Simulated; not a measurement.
All numbers below come from DFT PBE, scalar-relativistic, plane waves, PAW. All cells share a 420 eV cutoff and Γ-centred k meshes spaced at most 0.3 Å⁻¹ (0.19 for metals, 2π included).

These are static lattice energies at zero pressure. Only the structures computed here compete, so a lower one can exist. For metals, differences of a few meV/atom aren't resolved. Spin–orbit coupling is left out. No run is spin-polarised.

4 distinct structures were compared, and 3 of them are shown here.

Task: Order these relaxed structures of PtC by energy, lowest first, with the energy over the lowest of them.
A.

```
Pt C
1.0
     0.00000    2.23318    2.23318
     2.23318    0.00000    2.23318
     2.23318    2.23318    0.00000
Pt C
1 1
Direct
  0.00000 0.00000 0.00000
  0.50000 0.50000 0.50000
```

B.

```
Pt C
1.0
     0.00000    2.35902    2.35902
     2.35902    0.00000    2.35902
     2.35902    2.35902    0.00000
Pt C
1 1
Cartesian
  0.0000 0.0000 0.0000
  3.5385 3.5385 3.5385
```

C.

```
Pt C
1.0
     3.22362    0.00000    0.00000
    -1.61181    2.79174    0.00000
     0.00000    0.00000    5.84643
Pt C
2 2
Direct
  0.33333 0.66667 0.00954
  0.66667 0.33333 0.50954
  0.33333 0.66667 0.37256
  0.66667 0.33333 0.87256
```

Result: B (0 meV/atom), C (48 meV/atom), A (578 meV/atom).

Timing: 7 of the runs behind this (PBE cell relaxation) took 20 s to 2.4 min of wall time each (median 30 s), on 1 to 4 threads of Arm Neoverse V2 (where recorded). Launch command of the longest: `dft run input.yaml --threads 1 --pin off --max-ram 2560MiB --backend cpu --events-out ev --progress --plain --runs-dir out`. Some hosts were shared, so the times are rough. The program was a development build.
